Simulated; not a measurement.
## The 1T-SrCl2 monolayer under a gate

Wanted: Fermi level and gate voltage of the 1T-SrCl2 monolayer as it is charged.

Program: an electronic-structure code. Level of theory: plane-wave DFT, r2SCAN-D4, built-in PAW. Results are calculated unless marked as measured.

## Step 1: Starting point

The cell holds 3 atoms: 2 Cl and 1 Sr. Its edges and angles: a = 4.008 Å, b = 4.008 Å, c = 37.971 Å, α = 90.0°, β = 90.0°, γ = 120.0°. Vacuum lies along c.

## Step 2: Relaxing the slab

The starting cell is a guess, so the in-plane lattice and the atoms are relaxed first, with the slab cut off from its images along the normal.

File input.yaml:

```yaml
crystal:
  lattice:
    - [4.008065, 0.0, 0.0]
    - [-2.0040325, 3.47108611, 0.0]
    - [0.0, 0.0, 37.9708469123]
  atoms:
    - { symbol: Cl, position: [0.6666666667, 0.3333333333, 0.4542958981] }
    - { symbol: Sr, position: [0.0, 0.0, 0.5] }
    - { symbol: Cl, position: [0.3333333333, 0.6666666667, 0.5457041019] }
  periodic: [true, true, false]
kpoints:
  mp_grid: { grid: [12, 12, 1] }
hamiltonian:
  xc: r2scan
  dispersion: d4
scf:
  occupations: { method: fermi_dirac, width: 0.05 }
  convergence: { dr2_threshold: 1.0e-09 }
relax:
  f_tol: 0.004
  max_steps: 90
  cell: {}
output:
  write_potential: true
  write_density: true
  volumetric_format: npy
```

Launch:

```sh
$ dft run input.yaml --threads 4 --pin off --max-ram 12288MiB --backend cpu --events-out ev --progress --plain --runs-dir out
```

Numbers of over 12 decimals in the logs are rounded to 6 here.

Output:

```text
Warning: relax.cell: scf.convergence.dr2_threshold = 1e-9 eV is looser than the 1.65322305581e-10 eV advised for a relaxation that steers and ends on the stress (1e-10 eV for each atom of the cell: 3, times the square of relax.cell.stress_2d_tol = 0.05 N/m over 13.5 Å (the atoms' height at the walk's start and 5 Å past either face), 3.712e-2 GPa, over a crystal's default 0.05). What an SCF threshold leaves in a stress goes as its square root, and in the free energy as the threshold itself, and one threshold admits the most on a small cell: [figures from the program's tests cut] Set scf.convergence.dr2_threshold to 1.65322305581e-10 eV or tighter. [rest of the remark cut]
Engine: dft, aarch64-unknown-linux-gnu
Pseudopotentials: kind: paw
Pseudopotential: Cl, paw, valence charge 7, recommended cutoff 500 eV (meta_gga), Cl.paw
Pseudopotential: Sr, paw, valence charge 10, recommended cutoff 500 eV (meta_gga), Sr.paw
Functional definition: r2SCAN
  parameter k0 = 0.174
  parameter k1 = 0.065
  parameter a1 = 4.9479
  exchange = r2scan_x(k0 = k0, k1 = k1, a1 = a1)
  correlation = r2scan_c
Crystal: 3 atoms, lattice volume = 528.263 Å³
Basis set: ecut = 500 eV, 13489 PW (Γ), exchange–correlation on 120×120×1152 points (64 copies of the dense FFT grid, shifted against one another)
Bands: 16, of which v1, the nominal top of the filled ones, is band 12 counted from 1 (11 counted from 0)
Symmetry: 12 space group operations
Space group: P-3m1 (ITA 164), of the structure as read, at distance tolerance 8.1e-5 Å
k-points: 19 of 144
Non-local potential: Cl, projectors of the file, l = 0: 2, l = 1: 2, l = 2: 2
Non-local potential: Sr, projectors of the file, l = 0: 3, l = 1: 2, l = 2: 2
PAW form: soft (Blöchl's): semilocal exchange-correlation on the pseudo side does not see the compensation charge
PAW frozen core: Cl, regenerated for the run's functional (the file was generated under x = pbe(κ = 0.804, μ = 0.219515), c = pbe(β = 0.066725))
PAW frozen core: Sr, regenerated for the run's functional (the file was generated under x = pbe(κ = 0.804, μ = 0.219515), c = pbe(β = 0.066725))
PAW one-centre angular grid: Cl, 302 points (default); XC on 160 Gauss nodes
PAW one-centre angular grid: Sr, 302 points (default); XC on 160 Gauss nodes
Initial density: superposition of atomic densities (neutral atoms: chi_scale 0, normalization atom), corrected by the library's trained network
Initial wavefunctions: pseudopotential atomic-orbital guess
Functional: x = r2scan, c = r2scan; τ floored in thin density (d = 2e-4 eV/Å³)
SCF iter   1: F=—  HF=-5730.148492 eV  |F-HF|=—  |Δ(HF+E_count)|=         —  Δρ=1.63e-3  dr2=1.80e-2  dr2_τ=1.35e-2  ethr=1.77e-3  ⟨swp⟩=20.8  Hψ=4264  notcnv=0
preconditioner: auto → Resta (q_TF=auto, 1.630 Å⁻¹)  ε∞=1.3  [insulator: Δε(μ)=5.819 eV  Ē_g=14.781 eV  σ=0.050 eV  W_gap=1.00  n_scr=18 (ndim 8)  ℏωp=7.6 eV  f_vac=0.811  D(μ)=0.00/eV (n_scr^D=0)  ε∞_Penn≈1.3  vacuum switching on, ρ_ref=1.6e-2 e/Å³]
SCF iter   2: F=—  HF=-5730.201867 eV  |F-HF|=—  |Δ(HF+E_count)|=   5.34e-2  Δρ=9.35e-4  dr2=3.82e-3  dr2_τ=3.50e-4  ethr=7.52e-5  ⟨swp⟩=4.7  Hψ=996  notcnv=0  defer=1
SCF iter   3: F=—  HF=-5730.201841 eV  |F-HF|=—  |Δ(HF+E_count)|=   2.65e-5  Δρ=4.06e-4  dr2=5.39e-4  dr2_τ=7.01e-5  ethr=1.59e-5  ⟨swp⟩=2.6  Hψ=567  notcnv=0
SCF iter   4: F=—  HF=-5730.202224 eV  |F-HF|=—  |Δ(HF+E_count)|=   3.84e-4  Δρ=1.14e-4  dr2=4.01e-5  dr2_τ=3.30e-6  ethr=2.24e-6  ⟨swp⟩=3.3  Hψ=632  notcnv=0
SCF iter   5: F=—  HF=-5730.202285 eV  |F-HF|=—  |Δ(HF+E_count)|=   6.04e-5  Δρ=1.50e-5  dr2=2.97e-6  dr2_τ=9.42e-8  ethr=1.67e-7  ⟨swp⟩=3.1  Hψ=678  notcnv=0
SCF iter   6: F=—  HF=-5730.202270 eV  |F-HF|=—  |Δ(HF+E_count)|=   1.46e-5  Δρ=3.57e-6  dr2=1.57e-7  dr2_τ=1.64e-8  ethr=1.24e-8  ⟨swp⟩=2.9  Hψ=581  notcnv=0
SCF iter   7: F=—  HF=-5730.202452 eV  |F-HF|=—  |Δ(HF+E_count)|=   1.82e-4  Δρ=1.39e-6  dr2=1.89e-8  dr2_τ=6.86e-10  ethr=6.56e-10  ⟨swp⟩=3.2  Hψ=594  notcnv=0
SCF iter   8: F=-5730.202452 eV  HF=-5730.202452 eV  |F-HF|=1.12e-10  |Δ(HF+E_count)|=   3.05e-9  Δρ=1.63e-7  dr2=1.29e-10  dr2_τ=3.48e-11  ethr=4.17e-12  ⟨swp⟩=12.0  Hψ=3344  notcnv=0
SCF 1 converged in 8 iterations: F = -5730.202452 eV  dr2 = 1.29e-10
  greatest PAW one-centre occupation: 0.988 electrons in one spin orbital (limit 2), on the Sr atom at site 1 (counted from 0), in its partial waves of l = 0
relax step   1: F+E_penalty+E_count = -5730.20245210 eV  Δ(F+E_penalty+E_count) = +0.000e0 eV  max|allowed force component| = 5.502e-1 eV/Å  Δτ_max = 0.0000 Å  P = +2.056 N/m  Ω = 528.263 Å³  fix = [c, alpha, beta]  reactions: c +0.000 N/m  (8 SCF iters, accepted)
Crystal: 3 atoms, lattice volume = 554.751 Å³
Basis set: ecut = 500 eV, 14149 PW (Γ), exchange–correlation on 120×120×1152 points (64 copies of the dense FFT grid, shifted against one another)
Initial density: handed on by an earlier stage of this run
Initial wavefunctions: those handed on with the density
iter 1 solved again at ethr=8.79e-4 eV; its pass at ethr=3.10e-3 eV (dr2=2.11e-1 eV) is discarded
SCF iter   1: F=—  HF=-5730.051099 eV  |F-HF|=—  |Δ(HF+E_count)|=         —  Δρ=3.27e-3  dr2=2.25e-1  dr2_τ=8.83e-1  ethr=8.79e-4  ⟨swp⟩=1.9  Hψ=3391  notcnv=0
eigensolver tolerance schedule calibrated: the retry pair's looser diagonalisation under-reported the residual by θ = 0.06 (0.11/decade); ethr = c·dr2/N_el runs at the constant in force after the calibration composes with the one it found (an armed cap, an earlier calibration), c = 8.0e-2
preconditioner: auto → Resta (q_TF=auto, 1.617 Å⁻¹)  ε∞=1.3  [insulator: Δε(μ)=6.135 eV  Ē_g=14.756 eV  σ=0.050 eV  W_gap=1.00  n_scr=18 (ndim 8)  ℏωp=7.4 eV  f_vac=0.823  D(μ)=0.00/eV (n_scr^D=0)  ε∞_Penn≈1.3  vacuum switching on, ρ_ref=1.6e-2 e/Å³]
SCF iter   2: F=—  HF=-5730.386864 eV  |F-HF|=—  |Δ(HF+E_count)|=   3.36e-1  Δρ=1.89e-3  dr2=2.97e-2  dr2_τ=3.35e-3  ethr=7.46e-4  ⟨swp⟩=4.5  Hψ=806  notcnv=0
SCF iter   3: F=—  HF=-5730.379499 eV  |F-HF|=—  |Δ(HF+E_count)|=   7.37e-3  Δρ=7.44e-4  dr2=2.51e-3  dr2_τ=8.32e-5  ethr=9.86e-5  ⟨swp⟩=3.4  Hψ=654  notcnv=0
SCF iter   4: F=—  HF=-5730.379079 eV  |F-HF|=—  |Δ(HF+E_count)|=   4.20e-4  Δρ=1.59e-4  dr2=2.61e-4  dr2_τ=3.65e-5  ethr=8.32e-6  ⟨swp⟩=3.2  Hψ=657  notcnv=0
SCF iter   5: F=—  HF=-5730.379072 eV  |F-HF|=—  |Δ(HF+E_count)|=   6.58e-6  Δρ=5.56e-5  dr2=2.20e-5  dr2_τ=6.60e-7  ethr=8.67e-7  ⟨swp⟩=2.8  Hψ=578  notcnv=0
SCF iter   6: F=—  HF=-5730.379071 eV  |F-HF|=—  |Δ(HF+E_count)|=   1.40e-6  Δρ=9.47e-6  dr2=5.06e-7  dr2_τ=7.92e-8  ethr=7.30e-8  ⟨swp⟩=3.1  Hψ=660  notcnv=0
[...]
SCF iter   3: F=—  HF=-5730.482514 eV  |F-HF|=—  |Δ(HF+E_count)|=   1.17e-4  Δρ=1.54e-4  dr2=1.60e-4  dr2_τ=2.39e-5  ethr=6.68e-6  ⟨swp⟩=3.3  Hψ=715  notcnv=0
SCF iter   4: F=—  HF=-5730.482551 eV  |F-HF|=—  |Δ(HF+E_count)|=   3.67e-5  Δρ=5.57e-5  dr2=1.09e-5  dr2_τ=1.56e-6  ethr=6.69e-7  ⟨swp⟩=2.6  Hψ=509  notcnv=0
SCF iter   5: F=—  HF=-5730.482562 eV  |F-HF|=—  |Δ(HF+E_count)|=   1.17e-5  Δρ=1.72e-5  dr2=1.59e-6  dr2_τ=1.12e-7  ethr=4.55e-8  ⟨swp⟩=2.9  Hψ=661  notcnv=0
SCF iter   6: F=—  HF=-5730.482736 eV  |F-HF|=—  |Δ(HF+E_count)|=   1.74e-4  Δρ=5.18e-6  dr2=1.83e-7  dr2_τ=2.30e-8  ethr=6.62e-9  ⟨swp⟩=3.1  Hψ=599  notcnv=0
SCF iter   7: F=—  HF=-5730.482736 eV  |F-HF|=—  |Δ(HF+E_count)|=   1.62e-8  Δρ=1.18e-6  dr2=3.48e-9  dr2_τ=5.67e-10  ethr=7.62e-10  ⟨swp⟩=2.7  Hψ=518  notcnv=0
SCF iter   8: F=-5730.482736 eV  HF=-5730.482736 eV  |F-HF|=1.06e-10  |Δ(HF+E_count)|=   6.53e-9  Δρ=1.67e-7  dr2=1.77e-10  dr2_τ=2.02e-11  ethr=4.17e-12  ⟨swp⟩=12.4  Hψ=2672  notcnv=0
SCF 3 converged in 8 iterations: F = -5730.482736 eV  dr2 = 1.77e-10
relax step   3: F+E_penalty+E_count = -5730.48273641 eV  Δ(F+E_penalty+E_count) = -1.035e-1 eV  max|allowed force component| = 1.528e-1 eV/Å  Δτ_max = 0.0671 Å  P = +1.711 N/m  Ω = 586.183 Å³  energy of the carried Pulay correction = -8.254e-4 eV  fix = [c, alpha, beta]  reactions: c +0.000 N/m  (8 SCF iters, accepted)
[...]
relax step   4: F+E_penalty+E_count = -5730.54174453 eV  Δ(F+E_penalty+E_count) = -5.901e-2 eV  max|allowed force component| = 5.469e-2 eV/Å  Δτ_max = 0.0643 Å  P = -0.201 N/m  Ω = 643.151 Å³  energy of the carried Pulay correction = -1.558e-3 eV  fix = [c, alpha, beta]  reactions: c -0.000 N/m  (9 SCF iters, accepted)
[...]
relax step   5: F+E_penalty+E_count = -5730.54281667 eV  Δ(F+E_penalty+E_count) = -1.072e-3 eV  max|allowed force component| = 1.829e-3 eV/Å  Δτ_max = 0.0078 Å  P = +0.017 N/m  Ω = 639.188 Å³  energy of the carried Pulay correction = -1.509e-3 eV  fix = [c, alpha, beta]  reactions: c +0.000 N/m  (6 SCF iters, accepted)
Basis set: ecut = 500 eV, 16051 PW (Γ), exchange–correlation on 144×144×1152 points (64 copies of the dense FFT grid, shifted against one another)
Initial wavefunctions: pseudopotential atomic-orbital guess (no wavefunctions were taken with the density)
iter 1 solved again at ethr=4.58e-6 eV; its pass at ethr=3.10e-3 eV (dr2=1.10e-3 eV) is discarded
SCF iter   1: F=—  HF=-5730.543076 eV  |F-HF|=—  |Δ(HF+E_count)|=         —  Δρ=9.79e-5  dr2=7.02e-6  dr2_τ=3.59e-5  ethr=4.58e-6  ⟨swp⟩=4.4  Hψ=5219  notcnv=0
eigensolver tolerance schedule: the retry pair's looser diagonalisation over-reported the residual by 155.71 of it (diagonalisation noise at 0.30 of the residual, at the tolerance the schedule requests for it); recorded, not acted on — ethr = c·dr2/N_el stays at c = 1.0e-1
preconditioner: auto → Resta (q_TF=auto, 1.579 Å⁻¹)  ε∞=1.2  [insulator: Δε(μ)=6.664 eV  Ē_g=14.744 eV  σ=0.050 eV  W_gap=1.00  n_scr=18 (ndim 8)  ℏωp=6.9 eV  f_vac=0.829  D(μ)=0.00/eV (n_scr^D=0)  ε∞_Penn≈1.2  vacuum switching on, ρ_ref=1.6e-2 e/Å³]
SCF iter   2: F=—  HF=-5730.544208 eV  |F-HF|=—  |Δ(HF+E_count)|=   1.13e-3  Δρ=5.06e-5  dr2=1.87e-6  dr2_τ=3.09e-6  ethr=2.93e-8  ⟨swp⟩=3.7  Hψ=852  notcnv=0
SCF iter   3: F=—  HF=-5730.544393 eV  |F-HF|=—  |Δ(HF+E_count)|=   1.85e-4  Δρ=9.07e-6  dr2=3.88e-7  dr2_τ=1.08e-7  ethr=7.79e-9  ⟨swp⟩=2.2  Hψ=626  notcnv=0
SCF iter   4: F=—  HF=-5730.544398 eV  |F-HF|=—  |Δ(HF+E_count)|=   5.33e-6  Δρ=1.36e-6  dr2=1.03e-8  dr2_τ=1.26e-9  ethr=1.62e-9  ⟨swp⟩=2.7  Hψ=618  notcnv=0
SCF iter   5: F=-5730.544398 eV  HF=-5730.544398 eV  |F-HF|=5.84e-9  |Δ(HF+E_count)|=   2.52e-8  Δρ=2.59e-7  dr2=1.85e-10  dr2_τ=7.55e-11  ethr=4.17e-12  ⟨swp⟩=21.6  Hψ=3422  notcnv=0
SCF 6 converged in 5 iterations: F = -5730.544398 eV  dr2 = 1.85e-10
relax step   6: F+E_penalty+E_count = -5730.54439846 eV  Δ(F+E_penalty+E_count) = -1.582e-3 eV  max|allowed force component| = 1.726e-3 eV/Å  Δτ_max = 0.0000 Å  P = +0.017 N/m  Ω = 639.188 Å³  fix = [c, alpha, beta]  reactions: c +0.000 N/m  stress off target by 1.75e-2 N/m on what of the cell is left free  SCF on the basis re-selected at this cell (its energy is not comparable with the rows above)  (5 SCF iters)
basis re-selected at this cell: Δ(F+E_penalty+E_count) = -1.582e-3 eV, ΔP = +0.001 N/m vs the last step (what re-selecting the basis moved, of the pressure what is left beyond the Pulay correction that the steps carried, after the strain that the cell walked since its last selection, with what the two solves' SCF thresholds leave and, on support functions, any second-order correction that the steps lacked; it is no measure of the basis error at this ecutwfc). The dense FFT grid was sized anew with the basis: this SCF ran on 36×36×288 points, the steps before it on 30×30×288, so part of this shift can come from that change (see relax.cell in the input reference). [rest of the remark cut]
WARN: The output density's exchange-correlation potential varies sharply where the density is thin. Do not read a vacuum level from v_tot or v_xc, or from such a field of the output density. On a cell that repeats whose density bears no net charge and no dipole along the vacuum's axis use v_es (v_loc + v_h of the components); under efield.dipole_correction with no amplitude use v_es + v_field, which holds any externa [...]
SCF converged after 5 iterations
Free energy (F): -5730.544398 eV
Harris-Foulkes:  -5730.544398 eV  (|F-HF|=5.84e-9)
Internal energy: -5730.544398 eV  (E = F + TS)
E sigma→0 (E₀):  -5730.544398 eV
Fermi energy:    -4.963234 eV
--- Per-component energies (eV) ---
  E_band       = -414.628553
  E_kinetic    = 567.848209
  E_local      = -26322.494981  (includes V_loc(G=0)·N_el)
  E_nonlocal   = 257.948749
  E_hartree    = 12769.594976
  E_xc         = -372.794560
  E_vxc        = -449.069443  (∫ρ·V_xc dr)
  E_paw        = -4048.803856  (= ΣΔE_a)
  E_vpaw       = -32.331980  (= ΣTr[D̂ρ^β])
  E_aug_tail   = 0.000073  (compensation charges beyond the density's cutoff)
  E_vtau       = 24.280286  (kinetic-family band-sum trace: ∫τ·v_τ [+ j·A + Jᵃ·Aᵃ] dr)
  E_ewald      = 11418.689862
  E_disp       = -0.114020  (pairwise vdW)
  E_core_change = -0.418850  (= ΣΔE_core)
  E_smearing   = -0.000000  (= −TS)
  E_closure    = -0.000000  (closes the sum)
  Σ components = -5730.544398   (vs F -5730.544398, Δ=0.00e0)
--- Forces (eV/Å), atoms counted from 1 ---
  atom   1  Cl    -0.00000000     0.00000000    -0.00172610
  atom   2  Sr     0.00000000     0.00000000     0.00000000
  atom   3  Cl     0.00000000    -0.00000000     0.00172610
  max |Σ_I F_I| component: 0.00e0 eV/Å
--- 2D stress c σ (N/m, compression-positive) ---
        0.017450       0.000000      -0.000000
        0.000000       0.017450      -0.000000
       -0.000000      -0.000000       0.000000
  P = ½ c Tr σ = 0.0175 N/m
--- Band table (eV; the first three rows and the last of 19) ---
  k-point 0: bands = [... 8 lower, -9.3535, -8.5359, -8.5359, -8.4662, -1.7196 (-1.7196°), -0.7798, -0.7798, -0.4013]
  k-point 1: bands = [... 8 lower, -9.3376, -8.6042, -8.5577, -8.4380, -1.5767 (-1.5767°), -0.8921 (-0.8921°), -0.6954, -0.3658]
  k-point 2: bands = [... 8 lower, -9.2934, -8.7599, -8.6168, -8.3873, -1.2874 (-1.2874°), -0.9738 (-0.9738°), -0.4555, -0.2924]
  k-point 18: bands = [... 8 lower, -9.3730, -8.7664, -8.7259, -8.7259, -0.6547, -0.4445, -0.4445, 1.3919]
  ° read free of the cell's end (the report's vacuum.weakly_bound_levels)
--- Relaxed structure (5 steps of the walk, 5 accepted, 1 SCFs on fresh bases) ---
  F+E_penalty+E_count = -5730.54439846 eV   max|allowed force component| = 1.726e-3 eV/Å   (the final SCF, on the basis selected at the relaxed cell)
  cell:  # Å, volume = 639.1876 Å³
    - [4.408834, 0.0, 0]
    - [-2.204417, 3.818162, 0]
    - [0, 0, 37.9708469123]
  atoms:
    - { symbol: Cl, position: [0.666667, 0.333333, 0.463096] }
    - { symbol: Sr, position: [0, 0, 0.5] }
    - { symbol: Cl, position: [0.333333, 0.666667, 0.536904] }
```

The job ended after 55 s (4 threads of Arm Neoverse V1, shared host; peak memory 2.4 GiB; 3.6 min of CPU time).

Step by step:

| step | energy less that of the first step (eV) | largest force component (eV/Å) | volume (Å³) |
| --- | --- | --- | --- |
| 1 | 0.0000 | 0.5502 | 528.26 |
| 2 | -0.1768 | 0.1566 | 554.75 |
| 3 | -0.2803 | 0.1528 | 586.18 |
| 4 | -0.3393 | 0.0547 | 643.15 |
| 5 | -0.3404 | 0.0018 | 639.19 |
| 6* | -0.3419 | 0.0017 | 639.19 |

Relaxation steps marked * repeat the geometry before them on a plane-wave basis chosen anew for their cell, so energy and pressure can jump there.

The run keeps the 12 symmetry operations that it works with, so distortions that break them were not tested.

| cell as run | before | after | change |
| --- | --- | --- | --- |
| a (Å) | 4.008 | 4.409 | +10.0 % |
| b (Å) | 4.008 | 4.409 | +10.0 % |

The atoms that moved most (Å, along periodic axes as changes of fractional coordinates times the final cell, across vacuum about the mean position):

| atom | dx | dy | dz | length |
| --- | --- | --- | --- | --- |
| Cl3 | 0.000 | 0.000 | -0.334 | 0.334 |
| Cl1 | 0.000 | 0.000 | 0.334 | 0.334 |

Final coordinates:

```xyz
3
Lattice="4.4088 0.0000 0.0000 -2.2044 3.8182 0.0000 0.0000 0.0000 37.9708" Properties=species:S:1:pos:R:3
Cl    2.2044    1.2727   17.5841
Sr    0.0000    0.0000   18.9854
Cl    0.0000    2.5454   20.3867
```

Numbers from this step:

| Quantity | Value |
| --- | --- |
| gap on the k-mesh | 6.649 eV |

The lattice constant a goes from 4.008 to 4.409 Å.

[end of part 1 of 4]

[Logs are printed without paths, hosts, clocks, repeated set-up lines and the standing remarks that a program may print on its own settings, such as how far it seeks lower states.]

[Hosts, paths, dates, database ids (printed as entryN), source tags and the programs' standing remarks are cut or masked in the printed files.]

[Maps of the electrostatic potential energy from the program leave out the sawtooth potential of an applied field or a dipole correction, so their vacuum need not be flat; planar profiles and work functions include it.]
